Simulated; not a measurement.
# MgCd$_{2}$S$_{3}$ (Cmc2_1) at 2 levels of theory

One geometry, relaxed with PBE; plane waves with PAW potentials, scalar-relativistic. No spin polarisation. Gaps are the least over mesh and band path; pressure is positive in compression.

```yaml
crystal:
  lattice:
    - [6.21259, -3.58608, 0.00000]
    - [6.21259, 3.58608, 0.00000]
    - [0.00000, 0.00000, 6.73068]
  atoms:
    - { symbol: Mg, position: [0.16446, 0.83554, 0.50048] }
    - { symbol: Mg, position: [0.83554, 0.16446, 0.00048] }
    - { symbol: Cd, position: [0.50363, 0.16604, 0.50123] }
    - { symbol: Cd, position: [0.49637, 0.83396, 0.00123] }
    - { symbol: Cd, position: [0.83396, 0.49637, 0.50123] }
    - { symbol: Cd, position: [0.16604, 0.50363, 0.00123] }
    - { symbol: S, position: [0.50918, 0.16715, 0.11933] }
    - { symbol: S, position: [0.49082, 0.83285, 0.61933] }
    - { symbol: S, position: [0.15598, 0.84402, 0.13340] }
    - { symbol: S, position: [0.84402, 0.15598, 0.63340] }
    - { symbol: S, position: [0.83285, 0.49082, 0.11933] }
    - { symbol: S, position: [0.16715, 0.50918, 0.61933] }
```

| level | cutoff (eV) | k mesh | gap (eV) | pressure (GPa) |
| --- | --- | --- | --- | --- |
| PBE | 420 | 6×6×4 | 1.83 | 0.0 |

Q: What comes out on the same cell with r2SCAN?

A:
```
 level  cutoff (eV)  k mesh  gap (eV)  pressure (GPa)
r2SCAN          500   6×6×4      2.33            -1.3
```

The cell was found from a proposed guess, not taken from experiment.

Wall-clock times with 12 atoms in the input, where recorded: PBE cell relaxation (2 runs), 33 s to 8.2 min each; PBE single point, 13 min; r2SCAN single point, 26 min. They ran on one thread of AMD EPYC (Zen 3). Launch command: `dft run input.yaml --threads 1 --pin off --max-ram 2560MiB --backend cpu --events-out ev --progress --plain --runs-dir out`. This isn't a like-for-like benchmark. The hosts were shared with other jobs. The program was a development build.
